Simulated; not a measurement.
# KF: a single-point run

Aim: a sound single-point run of KF. The structure is shown as the input types it. The cell is built on a prototype (h-MgO type) and needn't be the phase found in nature.

Method: density functional or hybrid calculation with the settings of its input, plane waves.

1 further run of the same task is left out (it didn't finish).

## 1. The structure to begin with

Symmetry: P6_3/mmc, No. 194, hexagonal system. Conventional cell: a = 4.485 Å, b = 4.485 Å, c = 5.272 Å, α = 90.00°, β = 90.00°, γ = 120.00°. K (site symmetry -6m2) is surrounded by 5 F at 2.59 to 2.64 Å. F (site symmetry -6m2) has 5 K at 2.59 to 2.64 Å as nearest neighbours.

Coordinates:

```cif
data_structure
_symmetry_space_group_name_H-M 'P6_3/mmc'
_symmetry_Int_Tables_number 194
_cell_length_a 4.4847
_cell_length_b 4.4847
_cell_length_c 5.2717
_cell_angle_alpha 90.000
_cell_angle_beta 90.000
_cell_angle_gamma 120.000
_cell_volume 91.82
loop_
_atom_site_label
_atom_site_type_symbol
_atom_site_symmetry_multiplicity
_atom_site_Wyckoff_symbol
_atom_site_fract_x
_atom_site_fract_y
_atom_site_fract_z
_atom_site_occupancy
K1 K 2 c 0.33333 0.66667 0.25000 1
F1 F 2 d 0.66667 0.33333 0.25000 1
```

## 2. Running it

input.yaml

```yaml
crystal:
  lattice:
    - [4.4847157351, 0.0, 0.0]
    - [-2.2423578675, 3.8838777553, 0.0]
    - [0.0, 0.0, 5.2716949983]
  atoms:
    - { symbol: K, position: [0.3333333333, 0.6666666667, 0.25] }
    - { symbol: K, position: [0.6666666667, 0.3333333333, 0.75] }
    - { symbol: F, position: [0.6666666667, 0.3333333333, 0.25] }
    - { symbol: F, position: [0.3333333333, 0.6666666667, 0.75] }
kpoints:
  mp_grid: { grid: [6, 6, 4] }
hamiltonian:
  xc: r2scan
scf:
  occupations: { method: cold, width: 4 }
  n_extra_bands: 5
output:
  forces: true
  stress: true
  eigenvalues: true
```

Command:

```sh
$ dft run input.yaml --threads 4 --pin off --max-ram 3686MiB --backend cpu --events-out ev --progress --plain --runs-dir out
```

**Question.** How will this run end, and is anything wrong with its input?

The program finished normally. Convergence says nothing about whether the input makes sense.

The suspect setting: scf.occupations.width is 4. A smearing this wide moves electrons out of filled levels into empty ones.

Run again and compare: set scf.occupations.width to 0.2.

Time and hardware: of two timed runs behind this (inputs of 4 atoms), the shorter needed 3.4 s of wall time and the longer 3.5 s, on 4 threads of Arm Neoverse N1. The hosts were shared, and the program was a development build.
